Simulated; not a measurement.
# Calculated with an electronic-structure code: Cs₂KMoF₆, relaxation

Run with:

```bash
dft run input.yaml --threads 2 --pin off --max-ram 4096MiB --backend cpu --events-out ev --progress --plain --runs-dir out
```

Input:

```yaml
crystal:
  lattice:
    - [6.471507, 0.0, 0.0]
    - [3.260486, 5.627565, 0.0]
    - [0.0, 0.0, 13.711855]
  atoms:
    - { symbol: K, position: [0.805352, 0.79259, 0.338082] }
    - { symbol: Mo, position: [0.136037, 0.118057, 0.142506] }
    - { symbol: F, position: [0.26451, 0.263089, 0.064341] }
    - { symbol: F, position: [0.97778, 0.416336, 0.225872] }
    - { symbol: F, position: [0.980361, 0.979479, 0.230917] }
    - { symbol: F, position: [0.268619, 0.836025, 0.064261] }
    - { symbol: F, position: [0.410237, 0.990981, 0.228255] }
    - { symbol: F, position: [0.848849, 0.274942, 0.061084] }
    - { symbol: Cs, position: [0.465413, 0.460383, 0.244549] }
    - { symbol: Cs, position: [0.776872, 0.809627, 0.046815] }
kpoints:
  mp_grid: { grid: [3, 3, 1], shift: [0.0, 0.0, 0.0] }
magnetization:
  spin_polarized: true
scf:
  occupations: { method: fermi_dirac }
  lower_state_search: "off"
hamiltonian:
  pseudopotentials: { kind: paw }
  xc: r2scan
basis:
  ecutwfc: 500
  fft_grid_basis: typed
relax:
  max_steps: 40
output:
  forces: true
  stress: true
  eigenvalues: true
  bader: false
  populations: true
  elf: true
  write_potential: true
  volumetric_format: npy
  dos:
    e_range: [-12, 8]
    de: 0.05
    projected: { site_lists: { Cs: [Cs], F: [F], K: [K], Mo: [Mo] } }
    method: { smearing: { sigma: 0.1, scheme: gaussian } }
  write_density: true
checkpoint:
  read: saved_state
```

Origin of the cell: a slab in vacuum, so it need not be a known compound.

The smearing width isn't typed, so it takes its default of 0.1 eV.

The saved state is a converged single point of the same cell. Its moments changed on the way.

Steps:

```tsv
step	ΔF (meV/atom)	max force component (eV/Å)	SCF iterations	step was
1	0.0	2.516	13	accepted
2	-73.7	0.961	8	accepted
3	-99.7	0.365	7	accepted
4	-103.2	0.231	7	accepted
5	-103.6	0.255	6	accepted
6	-104.0	0.076	6	accepted
7	-104.2	0.016	6	accepted
8	-104.2	0.004	6	accepted
```

The starting structure.

Space group P1 (No. 1); the run's cell has a = 6.472 Å, b = 6.504 Å, c = 13.712 Å, α = 90.00°, β = 90.00°, γ = 59.91°. Shortest distances: F–Mo 1.88 Å, F–K 2.51 Å, F–F 2.65 Å, Cs–F 3.15 Å.

The relaxed structure.

Space group P1 (No. 1); the run's cell has a = 6.472 Å, b = 6.504 Å, c = 13.712 Å, α = 90.00°, β = 90.00°, γ = 59.91°. Shortest distances: F–Mo 2.03 Å, F–K 2.42 Å, Cs–F 2.83 Å, F–F 2.88 Å.

```yaml
crystal:
  lattice:
    - [6.47151, 0.00000, 0.00000]
    - [3.26049, 5.62756, 0.00000]
    - [0.00000, 0.00000, 13.71185]
  atoms:
    - { symbol: K, position: [0.79456, 0.79335, 0.33487] }
    - { symbol: Mo, position: [0.12662, 0.12757, 0.14971] }
    - { symbol: F, position: [0.27666, 0.27397, 0.06533] }
    - { symbol: F, position: [0.97395, 0.43343, 0.23761] }
    - { symbol: F, position: [0.97222, 0.97593, 0.23768] }
    - { symbol: F, position: [0.27463, 0.83123, 0.06548] }
    - { symbol: F, position: [0.43307, 0.97376, 0.23797] }
    - { symbol: F, position: [0.82973, 0.27664, 0.06501] }
    - { symbol: Cs, position: [0.45971, 0.46111, 0.20508] }
    - { symbol: Cs, position: [0.79289, 0.79451, 0.04795] }
```

* Free energy lowered by: 104.2 meV/atom
* Final pressure: -0.14 GPa
* Relaxation steps listed: 8
* Gap on the mesh: 1.18 eV
* Site moments at the end (small spheres, which read low): Mo2 +1.7 μB
* Total moment: 3.00 μB

Caveats: no dipole correction across the slab; stress and pressure are means over slab and vacuum; the SCF threshold is looser than advised for a stress; the exchange-correlation potential is rough where the density is thin; the magnetic state was chosen at the start cell and may not be the lowest after relaxing.

The run took 9.1 min on 2 threads of Intel(R) Xeon(R) Platinum 8259CL CPU @ 2.50GHz (Skylake/Cascade Lake), with other jobs on the host, peak memory 2.1 GiB, from a saved density.
